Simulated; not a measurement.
Strain and the gap of LaN (zincblende)

LaN in the zincblende structure, relaxed with r2SCAN in a plane-wave code. It is cubic, F-43m (No. 216); a = 5.605 Å in the conventional setting, 22.01 Å³ an atom. La has 4 N at 2.43 Å; N has 4 La at 2.43 Å.

The axes x, y and z are those of this cell:
```yaml
crystal:
  lattice:
    - [0.00000, 2.80238, 2.80238]
    - [2.80238, 0.00000, 2.80238]
    - [2.80238, 2.80238, 0.00000]
  atoms:
    - { symbol: La, position: [0.00000, 0.00000, 0.00000] }
    - { symbol: N, position: [0.25000, 0.25000, 0.25000] }
```

Unstrained: The PBE gap is indirect, 1.172 eV (X to Γ), below the direct gap of 2.256 eV at X. The r2SCAN gap is indirect, 1.510 eV (X to Γ), below the direct gap of 2.509 eV at X. The HSE06 gap is indirect, 2.170 eV (X to Γ), below the direct gap of 3.196 eV at X. Meshes: PBE 8×8×8, r2SCAN 8×8×8, HSE06 6×6×6. Strains are changes of length per length. After each strain the atoms were relaxed again with r2SCAN within the symmetry that the strain leaves, so tilts or polar shifts that break it weren't tested; points keep the names that they have in the unstrained zone. All values are calculated for a non-magnetic cell, which may be hypothetical.

Changes of the least gap in eV (an overlap counts as a negative gap):
```tsv
strain	volume change (%)	space group	PBE	r2SCAN	HSE06	energy rise, r2SCAN (meV/atom)
uniaxial +3.35 % along x	+3.3	I-4m2	-0.048	-0.052	-0.065	7.9
uniaxial -0.31 % along z	-0.3	I-4m2	0.000	0.000	0.000	0.1
```

Uniaxial +3.35 % along x, other directions held. HSE06: the gap goes from 2.170 to 2.105 eV (-0.065 eV). Stress change with r2SCAN, compression positive: xx -3.41, yy -2.56, zz -2.56 GPa.

Uniaxial -0.31 % along z, other directions held. HSE06: the gap goes from 2.170 to 2.170 eV (0.000 eV). Stress change with r2SCAN, compression positive: xx +0.26, yy +0.26, zz +0.31 GPa.

Spin-orbit coupling is left out.

The meshes of the hybrids are coarse, so their gaps aren't converged to the digits shown.

Timing: 12 timed runs behind this (inputs of 2 atoms) took 1.9 to 98 s of wall time each (median 5.8 s), on 2 to 4 threads of Arm Neoverse V1 (where recorded). Among them: PBE band structure, 1.9 s on 2 threads; PBE single point (2 runs), 2.5 to 2.9 s each on 4 threads; r2SCAN single point (3 runs), 3.5 to 5.8 s each on 2 to 4 threads; PBE relaxation, 5.8 s on 2 threads; r2SCAN relaxation, 8.4 s on 2 threads; HSE06 single point (3 runs), 77 to 98 s each on 2 to 4 threads. Each time covers all that its run computed. Some hosts were shared, so the times are rough. The program was a development build.
